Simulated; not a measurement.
Consider the formal exchange of groups at the In–F bond: `[BH2][InH][F]` + `FC(F)[O][ZnH]` → `[BH2][InH][O][ZnH]` + `FC(F)F`.

Gas-phase electronic energies from the program, PBE0-D4/def2-TZVP geometries. CBS: MP2 limit from def2 TZ/QZ plus the TZ coupled-cluster correction, frozen cores. This one scheme is used for every species. DFT in def2-TZVPP. B3LYP here is the variant with VWN-RPA as its local correlation; programs differ in this. Elements past krypton have def2 core potentials. For In outer-core shells are correlated without core-valence functions, which leaves a few kJ/mol of doubt a bond. Scalar relativity is left out up to krypton. One conformer a species, not always the lowest.

**Question.** Is it downhill or uphill in electronic energy at CCSD(T)/CBS, and by how much? (An estimate is asked.)

**Answer.** The program gave: Uphill: ΔE = +62.8 kJ/mol.

**Question.** What do these levels give: PBE-D4, B3LYP-D4, r2SCAN0-D4, revPBE, BLYP, B3LYP, RPA@PBE/def2-TZVPP, CCSD/def2-SVP, HF/def2-TZVPP, HF/def2-QZVPP, MP2/def2-QZVPP, HF/CBS(def2)? (Estimate.)

**Answer.** Computed: PBE-D4 67.0, B3LYP-D4 73.0, r2SCAN0-D4 71.5, revPBE 68.4, BLYP 70.3, B3LYP 73.1, RPA@PBE/def2-TZVPP 60.9, CCSD/def2-SVP 73.2, HF/def2-TZVPP 84.9, HF/def2-QZVPP 85.2, MP2/def2-QZVPP 54.6, HF/CBS(def2) 85.3 kJ/mol.

Largest T1 diagnostic among the species: 0.018.

From r2SCAN to r2SCAN0 (25 % exact exchange), in def2-TZVPP and without D4, ΔE moves by +3.5 kJ/mol. In def2-TZVPP, CCSD(T) changes the Hartree–Fock value by −23.0 kJ/mol (the triples alone add −4.3 kJ/mol) and MP2 by −30.9 kJ/mol. Leaving LDA and LC-ωPBE aside and taking each functional with its dispersion term where it has one, the values, not all of them listed here, spread over 11.8 kJ/mol, from B2PLYP to BHLYP-D4. LDA lies −7.6 kJ/mol from PBE without D4.

Wall times of runs on species here (5 to 8 atoms): CCSD(T)/def2-SVP single point (2 runs), 0.5 to 3.5 s each on 2 to 4 threads; PBE0-D4/def2-TZVPP single point (4 runs), 0.65 to 4.7 s each on 2 to 4 threads; MP2/def2-QZVPP single point, 17 s on 2 threads; PBE0-D4/def2-TZVP vibrational analysis (4 runs), 11 s to 2.5 min each on 2 to 4 threads, plus one NVIDIA H100 GPU for one of the runs. They ran on various AMD EPYC, Arm Neoverse and Intel Xeon processors. The hosts and some GPUs were shared with other jobs. The program was a development build.
